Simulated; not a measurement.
C started on an O site in monoclinic HfO2, 96 atoms, charge 0 (first site at 0.464, 0.419, 0.580 in fractions of the cell)

All numbers come from an electronic-structure code (PAW, plane waves, no spin–orbit coupling) at the single k point (¼, ¼, ¼) without its symmetry partners. The atoms were relaxed with PBEsol in a fixed cell; other functionals are single points on those atoms unless said otherwise. The valence top and gap of the host come from its small cell on a dense mesh, with the band extrema sought between the mesh points, lined up by the mean potential, PBEsol gap 3.97 eV, HSE06 gap 5.67 eV.

Cell: a = 10.192 Å, b = 10.353 Å, c = 10.541 Å, α = 90.00°, β = 99.61°, γ = 90.00°.

Nearest atoms after relaxation, from the placed atom (for vacancies from the middle of the vacant sites): Hf at 2.14 Å, Hf at 2.17 Å, Hf at 2.32 Å, O at 2.59 Å, O at 2.71 Å, O at 2.73 Å, O at 2.74 Å, O at 2.81 Å.

Chemical potentials μ are those of reference phases of the elements at zero temperature by the same functional (the usual solids, diamond for C, grey Sn, and the molecules H2, N2, O2, F2, Cl2, Br2 and S8).

```csv
functional,E(defect) − E(host) − Σ nμ + q·E_VBM (eV),monopole (eV),alignment (eV),formation energy at E_F = VBM (eV),moment (μB),"wall time, shared host"
PBEsol,9.36,0.00,0.00,9.36,2.0,9.5 s on NVIDIA GB200 (relaxation)
HSE06,9.38,0.00,0.00,9.38,2.0,100 s on NVIDIA GB200
```

HSE06 one-electron levels near the gap (the ten most localised at most), from the host's valence top:

```tsv
level (eV)	spin	filling	atoms sharing it	element of the atom with most weight
-0.20	up	1.00	17.0	O
-0.16	down	1.00	18.9	O
-0.11	up	1.00	20.0	O
-0.11	down	1.00	21.2	O
0.81	up	1.00	3.3	C
0.94	up	1.00	3.3	C
1.26	up	1.00	2.6	C
1.46	down	1.00	3.1	C
4.03	down	0.00	3.2	C
4.36	down	0.00	3.8	C
```

All elements are taken at their own reference at once; growth conditions shift these energies, within the limits that competing phases set.

One k point and a cell of this size can leave errors of several tenths of an eV in such numbers.
